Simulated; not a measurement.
Method: DFT PBE, scalar-relativistic, plane waves, PAW. All cells share a 420 eV cutoff and Γ-centred k meshes spaced at most about 0.3 Å⁻¹ (about 0.25 or finer for metals, 2π included). No spin polarisation.

Temperature and zero-point effects are left out.

Two forms of GaBi₂O₃ were relaxed alike.

A.

```
Ga Bi O
1.0
    -1.92021    1.96599    7.18552
     1.92021   -1.96599    7.18552
     1.92021    1.96599   -7.18552
Ga Bi O
1 2 3
Direct
  0.00000 0.50000 0.50000
  0.65660 0.15660 0.50000
  0.34340 0.84340 0.50000
  0.00000 0.00000 0.00000
  0.76283 0.76283 0.00000
  0.23717 0.23717 0.00000
```

B.

```
Ga Bi O
1.0
     3.18171    0.00000    0.00000
     0.00000    3.18171    0.00000
     0.00000    0.00000   10.97779
Ga Bi O
1 2 3
Direct
  0.00000 0.00000 0.00000
  0.00000 0.00000 0.68972
  0.00000 0.00000 0.31028
  0.00000 0.50000 0.90461
  0.50000 0.00000 0.09539
  0.00000 0.00000 0.50000
```

Task: Which would you expect to be lower, and how large is the difference?

Result: B is lower, by 104 meV/atom. A has space group Immm (No. 71), 18.1 Å³/atom and no gap on its mesh; B has space group P-4m2 (No. 115), 18.5 Å³/atom and no gap. Counting O atoms around Bi and Ga (those within 1.25 times the shortest such distance or 1.15 times the sum of covalent radii, 1.27 where that leaves under three), A has Ga 2, Bi 4 and B has Ga 4, Bi 1. In A, around Ga lie 2 O at 1.92 Å; Bi has 2 O at 2.28 Å and 2 O at 2.45 Å; O on a site of symmetry mmm is surrounded by 2 Ga at 1.92 Å; 1 more site not described. In B, around Ga lie 4 O at 1.90 Å; around Bi lies 1 O at 2.08 Å; around O on a site of symmetry 2mm lie 2 Ga at 1.90 Å; 1 more site not described. Both come from invented guesses.

No dispersion correction is applied, so the spacing and binding between layers, chains or molecules are poorly described (Immm), and this can change margins and order among such cells. Spin–orbit coupling, which can matter for Bi, is left out. In Immm, P-4m2 an odd number of electrons in the primitive cell allows no gap without spin; a larger cell or a magnetic state could open one. Cells relaxed within their symmetry can be saddle points.
